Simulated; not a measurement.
Computed with an electronic-structure code, DFT PBE, scalar-relativistic, plane waves, PAW. Settings: cutoff 420 eV, Γ-centred meshes spaced at most about 0.3 Å⁻¹, and about 0.25 Å⁻¹ or finer for metals (2π included), Gaussian smearing. No spin polarisation.

All energies are static (0 K, no zero-point motion).

**Question.** Order these relaxed structures of Al2Pt by energy, lowest first, with the energy over the lowest of them.
A.

```
Al Pt
1.0
     4.44827    0.00000    0.00000
    -2.22414    3.85232    0.00000
     0.00000    0.00000    2.74503
Al Pt
2 1
Direct
  0.33333 0.66667 0.50000
  0.66667 0.33333 0.50000
  0.00000 0.00000 0.00000
```

B.

```
Al Pt
1.0
     0.00000    2.97311    2.97311
     2.97311    0.00000    2.97311
     2.97311    2.97311    0.00000
Al Pt
2 1
Direct
  0.25000 0.25000 0.25000
  0.75000 0.75000 0.75000
  0.00000 0.00000 0.00000
```

C.

```
Al Pt
1.0
     2.88821    0.00000    0.00000
     0.00000    2.88821    0.00000
     0.00000    0.00000    6.02421
Al Pt
2 1
Direct
  0.00000 0.00000 0.73958
  0.50000 0.50000 0.07006
  0.50000 0.50000 0.48176
```

**Answer.** B (0 meV/atom), C (440 meV/atom), A (664 meV/atom). Forms: B fluorite type, Fm-3m; C P4mm; A P6/mmm. Counting all near atoms (those within 1.25 times the shortest distance at each site; a plus sign parts nearer from farther groups; a slash parts the counts of unlike sites): B has Al 4+6, Pt 8; C has Al 1+8/4+8, Pt 5+4; A has Al 11, Pt 14. Origin: A and C, invented; B, reached from a cell as deposited in COD, among other starts.

These runs have no spin–orbit coupling, which can matter for Pt. Cells relaxed within their symmetry can be saddle points. Some structure types and database cells were kept out of the candidates from the start, so a known form may be missing.
